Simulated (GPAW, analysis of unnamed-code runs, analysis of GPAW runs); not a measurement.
# Mn on a Ga site in GaAs: charge-transition level against experiment (GPAW), part 2 of 4

Aim: the charge-transition level of the Mn on a Ga site in GaAs, to be set beside the measurement. Set-up: PBE, plane waves 150 eV, 32-site cell, PBE lattice, k: the single point 1/4 1/4 1/4 then 2x2x2 shifted, dielectric constants 10.9 and 12.9 (handbook). The model is a cell of 32 host atoms with 1 Ga taken out and 1 Mn put in. The level is the Fermi energy at which two charge states have equal formation energy, after a correction for the images of the charge.

GPAW 26.7.0; PBE, plane waves 150 eV, 32-site cell, PBE lattice, k: the single point 1/4 1/4 1/4 then 2x2x2 shifted, dielectric constants 10.9 and 12.9 (handbook).

So far: Set-up; Relaxation, charge 0.

## (3) Single point, charge 0

The relaxed structure is kept, and the final numbers are taken at the final level and k-points.

This step: GPAW plane-wave PAW DFT, PBE; single point of a defect supercell.

The input, run.py:

```python
import numpy as np
from ase.io import read, write
from ase.parallel import parprint, world
from gpaw import GPAW, PW

atoms = read('POSCAR')
magmoms = np.zeros(len(atoms))
magmoms[[6]] = 4 / 1
atoms.set_initial_magnetic_moments(magmoms)
calc = GPAW(mode=PW(150),
            xc='PBE',
            kpts={'size': (2, 2, 2), 'gamma': False},
            occupations={'name': 'fermi-dirac', 'width': 0.01, 'fixmagmom': True},
            nbands=80,
            convergence={'density': 1e-05, 'bands': 77},
            maxiter=150,
            symmetry={'point_group': False},
            txt='gpaw.txt')
atoms.calc = calc
energy = atoms.get_potential_energy()
forces = atoms.get_forces()
parprint(f'Energy: {energy:.6f} eV, largest force {np.linalg.norm(forces, axis=1).max():.4f} eV/A')
calc.write('gs.gpw')
write('final.xyz', atoms)
parprint('Moments:', atoms.get_magnetic_moments().round(3))
for s in range(calc.get_number_of_spins()):
    parprint('Levels (eV), spin', s, calc.get_eigenvalues(kpt=0, spin=s)[-16:].round(3))
field = calc.get_electrostatic_potential()
if world.rank == 0:
    np.save('potential.npy', field)
field = calc.get_pseudo_density()
if world.rank == 0:
    np.save('density.npy', field)
field = calc.get_pseudo_density(spin=0) - calc.get_pseudo_density(spin=1)
if world.rank == 0:
    np.save('spin.npy', field)
```

The input, POSCAR:

```
Ga Mn Ga As
 1.0000000000000000
    -5.7641435116698663    5.7641435116698521   -5.7641435116698503
     5.7641435116698725    5.7641435116698574    5.7641435116698645
     5.7641435116698778   -5.7641435116698574   -5.7641435116698645
 Ga  Mn  Ga  As 
   6   1   9  16
Direct
  0.0038560837277906  0.0020864019044030  0.0019995494519985
 -0.0017416464353595  0.2471933847787237  0.7435478291480587
  0.0020693082980763  0.5021678284275476  0.4997884081420827
[... 3 atom lines left out ...]
  0.2504839577774027  0.4998227055185450  0.2508431377658613
  0.2482792217269784  0.7457838976938732  0.0000781659927597
  0.4987173036514519 -0.0033509817999667  0.5009616960705171
[... 1 atom line left out ...]
  0.4966919047389572  0.4970928437501592 -0.0004987193664034
[... 2 atom lines left out ...]
  0.7532996847162300  0.2530629393676258  0.0018924337983468
[... 1 atom line left out ...]
  0.7472227584688033  0.7475495251421476  0.5008330698490325
[... 2 atom lines left out ...]
  0.0029957720457584  0.5065504595936275  0.2510318769944727
[... 2 atom lines left out ...]
  0.2573133123762779  0.2520974828364448  0.2504150785069264
  0.2433498154860554  0.4922223395819055 -0.0038798175227114
[... 4 atom lines left out ...]
  0.4979052202967397  0.7472056405743903  0.5050296221990953
[... 3 atom lines left out ...]
  0.7453881866926858  0.7489966056985417  0.2503399702104170
```

Command:

```console
$ OMP_NUM_THREADS=1 mpirun -n 4 gpaw python run.py > stdout
```

The log of the run:

```text
__  _  _
 | _ |_)|_||  |
 |__||  | ||/\| - 26.7.0

Input parameters:
  mode=PW(ecut=150.0),
  convergence={'density': 1e-05, 'bands': 77},
  kpts=MonkhorstPack(size=(2, 2, 2), gamma=False),
  maxiter=150,
  nbands=80,
  occupations=Occupations(name='fermi-dirac', width=0.01, fixmagmom=True),
  symmetry=Symmetry(point_group=False),
  xc=XC(name='PBE')

Diagonalizing LCAO Hamiltonian
Converting LCAO to pw mode

                               Ga As

                                     Ga
                           As
                        Ga
                             As As
                             Mn
                 Ga As         Ga As
                     Ga  As        Ga
                      Ga             GaAs
             As            As As
                            Ga
                  As            As
               Ga            Ga  Ga
                       As
                    Ga
                         As As
                          Ga

Atoms  # Å, Bohr magnetons
|    | symbol |         x |         y |         z |    initial magnetic moments |
|----|--------|-----------|-----------|-----------|-----------------------------|
|  0 |     Ga |  0.001325 |  0.022728 | -0.021726 | ( 0.0000,  0.0000,  0.0000) |
|  1 |     Ga |  5.720814 | -2.871097 | -2.851019 | ( 0.0000,  0.0000,  0.0000) |
|  2 |     Ga |  5.763492 |  0.025643 |  0.001788 | ( 0.0000,  0.0000,  0.0000) |
|  3 |     Ga |  5.800744 |  2.858393 |  2.913507 | ( 0.0000,  0.0000,  0.0000) |
|  4 |     Ga |  2.880320 | -2.886001 | -5.770962 | ( 0.0000,  0.0000,  0.0000) |
|  5 |     Ga |  2.867549 |  0.024670 | -2.883459 | ( 0.0000,  0.0000,  0.0000) |
|  6 |     Mn |  2.883120 |  2.878979 | -0.008672 | ( 0.0000,  0.0000,  4.0000) |
|  7 |     Ga |  2.868139 |  5.729472 |  2.867238 | ( 0.0000,  0.0000,  0.0000) |
|  8 |     Ga | -0.006379 | -0.032253 | -5.781609 | ( 0.0000,  0.0000,  0.0000) |
|  9 |     Ga | -0.042867 |  2.859849 | -2.928757 | ( 0.0000,  0.0000,  0.0000) |
| 10 |     Ga | -0.000564 |  5.731193 |  0.005186 | ( 0.0000,  0.0000,  0.0000) |
| 11 |     Ga |  5.798464 |  2.892322 | -2.926644 | ( 0.0000,  0.0000,  0.0000) |
| 12 |     Ga | -2.887677 |  2.879495 | -5.771149 | ( 0.0000,  0.0000,  0.0000) |
| 13 |     Ga | -2.872528 |  5.789910 | -2.894345 | ( 0.0000,  0.0000,  0.0000) |
| 14 |     Ga |  2.880350 |  2.879649 | -5.770978 | ( 0.0000,  0.0000,  0.0000) |
| 15 |     Ga |  2.888757 |  5.729208 | -2.884990 | ( 0.0000,  0.0000,  0.0000) |
| 16 |     As |  4.314857 | -4.327612 | -4.323922 | ( 0.0000,  0.0000,  0.0000) |
| 17 |     As |  4.296805 | -1.416067 | -1.420842 | ( 0.0000,  0.0000,  0.0000) |
| 18 |     As |  4.349545 |  1.490114 |  1.455578 | ( 0.0000,  0.0000,  0.0000) |
| 19 |     As |  4.327455 |  4.313993 |  4.316811 | ( 0.0000,  0.0000,  0.0000) |
| 20 |     As |  1.442426 | -1.449079 | -4.321491 | ( 0.0000,  0.0000,  0.0000) |
| 21 |     As |  1.413364 |  1.492888 | -1.473493 | ( 0.0000,  0.0000,  0.0000) |
| 22 |     As |  1.412173 |  4.262307 |  1.456901 | ( 0.0000,  0.0000,  0.0000) |
| 23 |     As |  7.210141 |  1.440235 | -1.457996 | ( 0.0000,  0.0000,  0.0000) |
| 24 |     As | -1.470057 |  1.408187 | -4.358094 | ( 0.0000,  0.0000,  0.0000) |
| 25 |     As | -1.447502 |  4.316184 | -1.456103 | ( 0.0000,  0.0000,  0.0000) |
| 26 |     As |  4.325915 |  1.439901 | -4.333747 | ( 0.0000,  0.0000,  0.0000) |
| 27 |     As |  4.348067 |  4.265934 | -1.474060 | ( 0.0000,  0.0000,  0.0000) |
| 28 |     As | -4.303544 |  4.347224 | -4.354951 | ( 0.0000,  0.0000,  0.0000) |
| 29 |     As |  1.431814 |  1.441216 | -7.206529 | ( 0.0000,  0.0000,  0.0000) |
| 30 |     As |  1.430292 |  4.313934 | -4.334531 | ( 0.0000,  0.0000,  0.0000) |
| 31 |     As |  1.463795 |  7.170853 | -1.422196 | ( 0.0000,  0.0000,  0.0000) |

Unit cell  # Å
| periodic |         x |         y |         z |  lengths |     angles |
|----------|-----------|-----------|-----------|----------|------------|
|      yes | -5.764144 |  5.764144 | -5.764144 | 9.983789 | 109.471221 |
|      yes |  5.764144 |  5.764144 |  5.764144 | 9.983789 | 109.471221 |
|      yes |  5.764144 | -5.764144 | -5.764144 | 9.983789 | 109.471221 |

Number of symmetries: 1
Symmetry operations  # r_c * U_cc + t_c -> r_c
|   | kind |            matrix            |
|---|------|------------------------------|
| 0 |  E   |  1, 0, 0,  0, 1, 0,  0, 0, 1 |

BZ-sampling:
  Number of BZ points: 8
  Number of IBZ points: 4

  Monkhorst-Pack size: [2, 2, 2]
  Monkhorst-Pack shift: [0, 0, 0]

K-points  # in reciprocal-cell coordinates
|   |                                coordinates |     weight |
|---|--------------------------------------------|------------|
| 0 | (  0.25000000,  -0.25000000,  -0.25000000) | 0.25000000 |
| 1 | (  0.25000000,  -0.25000000,   0.25000000) | 0.25000000 |
| 2 | (  0.25000000,   0.25000000,  -0.25000000) | 0.25000000 |
| 3 | (  0.25000000,   0.25000000,   0.25000000) | 0.25000000 |

Plane wave coefficients: 3216
Cutoff: 150.0 eV

Spin-components: 2 (collinear spins)
Bands:           80
Projectors:      161
Spin-degeneracy: 1
Datatype:        complex128

Density:
  Valence electrons: 140.0
  Components: 2
  Grid points: [30 30 30]
  Charge: 0.0  # |e|

Potential:
[...]
| kind |    occ | energy [eV] | rcut [Å] |
    |------|--------|-------------|----------|
    |   3s |  2.000 |     -85.859 |    1.275 |
    |   4s |  2.000 |      -5.106 |    1.275 |
    |   3p |  6.000 |     -54.597 |    1.281 |
    |   4p |  0.000 |      -1.371 |    1.281 |
    |   3d |  5.000 |      -6.771 |    1.138 |
    |    d |        |      20.441 |    1.138 |

    Using partial waves for Mn as LCAO basis

  As:
    name:    Arsenic
    Z:       33.0
    valence: 5
    core:    28
    charge:  0.0  # [|e|]
    compensation charges:
      type: gauss
      rc: 0.33  # [Å]
      lmax: 2
    cutoffs:
      filter: 1.87  # [Å]
      core: 2.96  # [Å]
    projectors
    | kind |    occ | energy [eV] | rcut [Å] |
    |------|--------|-------------|----------|
    |   4s |  2.000 |     -14.487 |    1.058 |
    |   4p |  3.000 |      -5.196 |    1.058 |
    |    s |        |      12.725 |    1.058 |
    |    p |        |      22.016 |    1.058 |
    |    d |        |       0.000 |    1.058 |

    Using partial waves for As as LCAO basis

Reference energy: -1808831.738609  # eV

eigensolver:
  PPCG
  Converge bands: 77
  niter=2

density mixing:
  MSR1-Mixer
  Pratt-step length: 0.05
  Maximum mixing coefficient: 0.75
  Old densities: 10
  SVD Regularization: 0.005
  Good broyden scale: 1.0
  Trust region scale: 1.0
  Backstep threshold: 4.0
  History deletion threshold: 6.0
  Fourier metric: weight=20.0, sigma=0.015

occupation numbers:
  Fixed magnetic moment: 4.000
  Fermi-Dirac:
    width: 0.0100  # eV

poisson solver:
  ecut: 1200.0  # eV

xc functional:
  name: PBE with 2 nearest neighbor stencil

convergence criteria:
- Maximum integral of absolute [dens]ity change: 1e-05 electrons / valence electron
- Maximum [total energy] change in last 3 cyles: 0.0005 eV / valence electron
- Maximum integral of absolute [eigenst]ate change: 4e-08 eV^2 / valence electron
maximum number of iterations: 150

SCF iterations
|iter     | |      energy | eigst |  dens |  magmom |
|---------|-|-------------|-------|-------|---------|
|iter:   1| | -133.264896 | -0.44 |       |  +4.0082|
|iter:   2| | -133.034808 | -1.83 | -0.92 |  +4.0078|
|iter:   3| | -132.363722 | -1.42 | -0.95 |  +4.0023|
|iter:   4| | -135.206319 | -0.81 | -1.43 |  +4.0008|
|iter:   5| | -132.182346 | -1.12 | -1.15 |  +4.0004|
|iter:   6| | -132.133729 | -2.40 | -1.90 |  +4.0002|
|iter:   7| | -132.127141c| -3.09 | -2.10 |  +4.0001|
|iter:   8| | -132.130681c| -3.52 | -2.37 |  +4.0000|
|iter:   9| | -132.131650c| -3.67 | -2.78 |  +4.0000|
|iter:  10| | -132.131845c| -4.08 | -3.12 |  +4.0000|
|iter:  11| | -132.131845c| -4.47 | -3.29 |  +4.0000|
|iter:  12| | -132.131836c| -4.80 | -3.45 |  +4.0000|
|iter:  13| | -132.131833c| -5.08 | -3.68 |  +4.0000|
|iter:  14| | -132.131833c| -5.34 | -3.92 |  +4.0000|
|iter:  15| | -132.131834c| -5.57 | -4.08 |  +4.0000|
|iter:  16| | -132.131833c| -5.85 | -4.30 |  +4.0000|
|iter:  17| | -132.131833c| -6.06 | -4.88 |  +4.0000|
|iter:  18| | -132.131833c| -6.27 | -5.31c|  +4.0000|
|iter:  19| | -132.131833c| -6.49 | -5.52c|  +4.0000|
|iter:  20| | -132.131833c| -6.69 | -5.86c|  +4.0000|
|iter:  21| | -132.131833c| -6.93 | -6.26c|  +4.0000|
|iter:  22| | -132.131833c| -7.14 | -6.52c|  +4.0000|
|iter:  23| | -132.131833c| -7.41c| -6.84c|  +4.0000|

Converged in 23 steps
Energy contributions relative to reference atoms: (reference = -1808831.738609)

Energy contributions:
  Kinetic:         330.692741
  Coulomb:        -296.614417
  Zero:              1.449548
  External:          0.000000
  Xc:             -167.657601
  Entropy:          -0.004209
  Spinorbit:         0.000000
  ----------------------------
  Free energy:    -132.133938
  Extrapolated:   -132.131833

dipole moment: (-0.527047, 133.805526, 132.682012)  # |e|*Ang

Total magnetic moment: (0.000000, 0.000000, 4.000000)

Local magnetic moments
|        x |        y |         z |
|----------|----------|-----------|
| 0.000000 | 0.000000 |  0.005585 |  # Ga   0
| 0.000000 | 0.000000 |  0.006369 |  # Ga   1
| 0.000000 | 0.000000 |  0.005576 |  # Ga   2
| 0.000000 | 0.000000 |  0.006401 |  # Ga   3
| 0.000000 | 0.000000 |  0.002154 |  # Ga   4
| 0.000000 | 0.000000 |  0.005581 |  # Ga   5
| 0.000000 | 0.000000 |  3.758592 |  # Mn   6
| 0.000000 | 0.000000 |  0.005605 |  # Ga   7
| 0.000000 | 0.000000 |  0.005584 |  # Ga   8
| 0.000000 | 0.000000 |  0.006396 |  # Ga   9
[...]
Fermi levels: 4.249, 4.064
Eigenvalues  # (at kpt = [0.250, -0.250, -0.250])
| band index |      eig [eV] | occ [0-1] |      eig [eV] | occ [0-1] |
|------------|---------------|-----------|---------------|-----------|
|          0 |       -78.008 |     1.000 |       -74.058 |     1.000 |
|        ... |               |           |               |           |
|         62 |         2.770 |     1.000 |         3.191 |     1.000 |
|         63 |         3.140 |     1.000 |         3.237 |     1.000 |
|         64 |         3.170 |     1.000 |         3.241 |     1.000 |
|         65 |         3.173 |     1.000 |         3.242 |     1.000 |
|         66 |         3.245 |     1.000 |         3.643 |     1.000 |
|         67 |         3.361 |     1.000 |         3.673 |     1.000 |
|         68 |         3.492 |     1.000 |         5.354 |     0.000 |
|         69 |         3.521 |     1.000 |         5.423 |     0.000 |
|         70 |         3.747 |     1.000 |         5.467 |     0.000 |
[...]
|         74 |         6.297 |     0.000 |         6.354 |     0.000 |
|         75 |         6.331 |     0.000 |         6.386 |     0.000 |
|         76 |         6.353 |     0.000 |         6.396 |     0.000 |
|         77 |         6.465 |     0.000 |         6.554 |     0.000 |
|        ... |               |           |               |           |
|         79 |         6.910 |     0.000 |         6.994 |     0.000 |

No gap
No difference between direct/indirect transitions

Forces  # eV/Ang
|        x |        y |        z |
|----------|----------|----------|
[...]
| -0.08975 |  0.16011 |  0.08480 |  # As  27
| -0.00555 |  0.03479 |  0.02222 |  # As  28
| -0.02669 |  0.00088 | -0.01016 |  # As  29
| -0.02313 | -0.00058 | -0.00296 |  # As  30
| -0.02145 | -0.02822 | -0.01411 |  # As  31

# Writing to gs.gpw (mode='')
```

The run converged, but on settings that a careful run would not use, so its numbers are not the defect's.

[end of part 2 of 4]

[Logs are printed without paths, hosts, clocks, repeated set-up lines and the standing remarks that a program may print on its own settings, such as how far it seeks lower states.]

[Hosts, paths, dates, database ids (printed as entryN), source tags and the programs' standing remarks are cut or masked in the printed files.]

[For some hosts the program warned that the k-mesh of the response run may be too coarse for force constants and the static dielectric constant; such warnings are not shown here.]
